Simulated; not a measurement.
Structures of Y2BiO2: which is lowest?

Plane-wave DFT with scalar-relativistic PAW potentials, cutoff 420 eV, Γ-centred meshes chosen by cell and gap, Gaussian smearing with energies taken to zero width. Every cell was relaxed (cell and atoms) in a run of its own, within the symmetry of its start. Functional: PBE.

Relaxed structures (starts from databases or built by putting these elements on another compound's sites):
A. P4/mbm, 10 atoms in the computed cell, a = 7.871 Å, c = 3.166 Å; sites (symmetry × multiplicity) Y m.2m × 4, Bi 4/m.. × 2, O m.2m × 4; start: built
B. Ibam, 10 atoms in the computed cell, a = 6.118 Å, b = 13.869 Å, c = 5.763 Å; sites (symmetry × multiplicity) Y ..m × 8, Bi 222 × 4, O ..m × 8; start: built

Question: Rank them by energy. Could pressure change the order?

Answer:
| structure | group | E − E(lowest) (meV/atom) | V (Å³/atom) | gap on mesh (eV) |
| --- | --- | --- | --- | --- |
| B | Ibam | 0.0 | 24.45 | 0.00 |
| A | P4/mbm | 496 | 19.62 | 0.00 |

B is lowest, 496 meV/atom under A. A is denser by 4.83 Å³/atom, so pressure favours it: ΔE/ΔV, with ΔE in eV and 1 eV/Å³ = 160.2 GPa, gives about 16 GPa for equal enthalpy if both cells were rigid; at such pressures compression changes ΔV much, so this is a scale only. Other structures may lie lower than all of these, and vibrations aren't counted.

Spin-orbit coupling is left out, which matters for the bands of heavy elements. For Tl, Pb and Bi spin-orbit coupling shifts energies too.

Cost: of two timed runs behind this (PBE cell relaxation; inputs of 10 atoms), the shorter took 3.9 min of wall time and the longer 31 min, on one thread of Arm Neoverse V1. Launch command: `dft run input.yaml --threads 1 --pin off --max-ram 2560MiB --backend cpu --events-out ev --progress --plain --runs-dir out`. The hosts were shared with other jobs. The program was a development build.
